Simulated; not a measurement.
Space group Pm-3m (No. 221). a = 4.680 Å, b = 4.680 Å, c = 4.680 Å, α = 90.00°, β = 90.00°, γ = 90.00°
| atom | site | symmetry | x | y | z |
| --- | --- | --- | --- | --- | --- |
| Mg | 1b | m-3m | 0.5000 | 0.5000 | 0.5000 |
| Cd | 3d | 4/mm.m | 0.0000 | 0.0000 | 0.5000 |
| O | 1a | m-3m | 0.0000 | 0.0000 | 0.0000 |
| O | 3c | 4/mm.m | 0.5000 | 0.5000 | 0.0000 |

Equation of state of this MgCd3O4 structure (not necessarily the ground state), with shape and atoms relaxed at each volume where symmetry leaves them free. Level of theory: DFT PBE, scalar-relativistic, plane waves, PAW.

Cutoff 420 eV; k points 8×8×8 on the computed 8-atom cell (Γ-centred); Gaussian smearing, width 0.10 eV; no spin polarisation.

```json
{"V (Å³/atom)": "11.278", "E − E(largest V) (meV/atom)": "51.54", "P (GPa)": "22.36", "gap on mesh (eV)": "0.15"}
{"V (Å³/atom)": "11.662", "E − E(largest V) (meV/atom)": "6.63", "P (GPa)": "15.26", "gap on mesh (eV)": "0.00"}
{"V (Å³/atom)": "12.046", "E − E(largest V) (meV/atom)": "-22.59", "P (GPa)": "9.28", "gap on mesh (eV)": "0.00"}
{"V (Å³/atom)": "12.431", "E − E(largest V) (meV/atom)": "-38.67", "P (GPa)": "4.24", "gap on mesh (eV)": "0.00"}
{"V (Å³/atom)": "12.815", "E − E(largest V) (meV/atom)": "-43.59", "P (GPa)": "-0.01", "gap on mesh (eV)": "0.00"}
{"V (Å³/atom)": "13.200", "E − E(largest V) (meV/atom)": "-39.13", "P (GPa)": "-3.61", "gap on mesh (eV)": "0.00"}
{"V (Å³/atom)": "13.584", "E − E(largest V) (meV/atom)": "-26.73", "P (GPa)": "-6.64", "gap on mesh (eV)": "0.00"}
{"V (Å³/atom)": "14.097", "E − E(largest V) (meV/atom)": "0.00", "P (GPa)": "-9.96", "gap on mesh (eV)": "0.00"}
```

Problem. Fit a third-order Birch–Murnaghan equation, E = E0 + (9V0B0/16)·[(x − 1)³B0' + (x − 1)²(6 − 4x)] with x = (V0/V)^(2/3), to E(V).

Solution. V0 = 12.81 Å³/atom, B0 = 130 GPa, B0' = 4.6.

The cell was found from a structure generator's guess, not taken from experiment.

One of the runs behind this, the PBE cell relaxation (8 atoms in its input), took 6.8 s of wall time on 4 threads of Arm Neoverse V1, with a peak memory of 0.52 GiB. The command was `dft run input.yaml --threads 4 --pin off --max-ram 8192MiB --backend cpu --events-out ev --progress --plain --runs-dir out`. The host was shared, so the time is rough. The program was a development build.
